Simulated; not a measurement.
Method: DFT PBE, scalar-relativistic, plane waves, PAW. All cells share a 420 eV cutoff and Γ-centred k meshes spaced at most about 0.3 Å⁻¹ (about 0.25 or finer for metals, 2π included). No spin polarisation.

These are static total energies at zero pressure.

Compare these two cells of TePtS₃, each relaxed at this level.

A.

```xyz
5
Lattice="4.7125 0.0000 0.0000 0.0000 4.7125 0.0000 0.0000 0.0000 4.7125" Properties=species:S:1:pos:R:3 pbc="T T T"
Te    0.0000    0.0000    0.0000
Pt    2.3562    2.3562    2.3562
S     2.3562    0.0000    2.3562
S     0.0000    2.3562    2.3562
S     2.3562    2.3562    0.0000
```

B.

```xyz
5
Lattice="5.2660 0.0000 0.0000 0.0000 5.2660 0.0000 0.0000 0.0000 4.4715" Properties=species:S:1:pos:R:3 pbc="T T T"
Te    2.6330    2.6330    0.0000
Pt    0.0000    0.0000    0.0000
S     0.0000    2.6330    0.0000
S     2.6330    0.0000    0.0000
S     0.0000    0.0000    2.2358
```

**Question.** Which is lower in energy, and by how much?

**Answer.** B is lower, by 123 meV/atom. A has the cubic perovskite type, space group Pm-3m (No. 221), 20.9 Å³/atom and no gap on its mesh; B has space group P4/mmm (No. 123), 24.8 Å³/atom and no gap. Counting S atoms around Pt and Te (those within 1.25 times the shortest such distance or 1.15 times the sum of covalent radii; a plus sign parts nearer from farther groups; the shortest distance is added where it is long for a bond), A has Te 12 from 3.3 Å, Pt 6 and B has Te 4, Pt 2+4. The lower one is the more open, so pressure narrows the difference. Even the lower one lies +0.33 eV/atom against the reference forms of the elements (uncorrected), so neither is stable at this level. In A, Te is surrounded by 12 S at 3.33 Å; around Pt lie 6 S at 2.36 Å; S is surrounded by 2 Pt at 2.36 Å, 4 Te at 3.33 Å and 8 S at 3.33 Å. In B, around Te lie 4 S at 2.63 Å; Pt is surrounded by 2 S at 2.24 Å and 4 S at 2.63 Å; around S on a site of symmetry mmm lie 2 Pt at 2.63 Å and 2 Te at 2.63 Å; 1 more site not described. Both come from invented guesses. The lowest form computed isn't among them: it has space group P4mm (No. 99), 29.4 Å³/atom and lies 102 meV/atom below the best shown.

These runs have no spin–orbit coupling, which can matter for Pt and Te. Cells relaxed within their symmetry can be saddle points. Some candidate types were left out of the draw beforehand, so a known form may be missing.
